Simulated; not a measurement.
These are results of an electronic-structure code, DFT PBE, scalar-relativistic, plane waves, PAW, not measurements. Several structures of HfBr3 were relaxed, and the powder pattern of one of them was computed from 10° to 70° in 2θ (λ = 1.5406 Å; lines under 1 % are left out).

Cu Kα1 powder pattern (kinematic, no thermal factors).
2θ (°) (relative intensity): 13.48 (100), 23.46 (2), 27.16 (6), 27.61 (32), 32.05 (10), 36.19 (8), 37.58 (30), 39.11 (6), 40.10 (17), 41.24 (19), 46.98 (18), 50.08 (11), 50.35 (3), 50.47 (6), 56.01 (7), 57.01 (8), 58.25 (2), 58.87 (2), 59.95 (3), 61.76 (4), 63.56 (2), 65.08 (1), 67.04 (2), 67.14 (1), 69.42 (9)

Task: Which structure gives it?
A.

```
Hf Br
1.0
     7.57735    0.00000    0.00000
    -3.78868    6.56218    0.00000
     0.00000    0.00000    6.16712
Hf Br
2 6
Direct
  0.00000 0.00000 0.00000
  0.00000 0.00000 0.50000
  0.29062 0.29062 0.25000
  0.00000 0.29062 0.75000
  0.70938 0.00000 0.25000
  0.70938 0.70938 0.75000
  0.00000 0.70938 0.25000
  0.29062 0.00000 0.75000
```

B.

```
Hf Br
1.0
     5.28044    0.00000    0.00000
     0.00000    5.28044    0.00000
     0.00000    0.00000    5.28044
Hf Br
1 3
Direct
  0.50000 0.50000 0.50000
  0.50000 0.00000 0.50000
  0.50000 0.50000 0.00000
  0.00000 0.50000 0.50000
```

C.

```
Hf Br
1.0
     5.10720    0.00000    0.00000
    -2.55360    4.42297    0.00000
     0.00000    0.00000    5.19483
Hf Br
1 3
Direct
  0.00000 0.00000 0.00000
  0.33333 0.66667 0.00000
  0.66667 0.33333 0.00000
  0.00000 0.00000 0.50000
```

Result: A. Its strongest line, at 2θ = 13.48°, has d = λ/(2 sin θ) = 6.562 Å and is the (1 0 0) reflection of the conventional P6_3/mcm cell with a = 7.577 Å, c = 6.167 Å. The others have their strongest lines at 16.8° (B); 35.1° (C).

The cells needn't be stable.
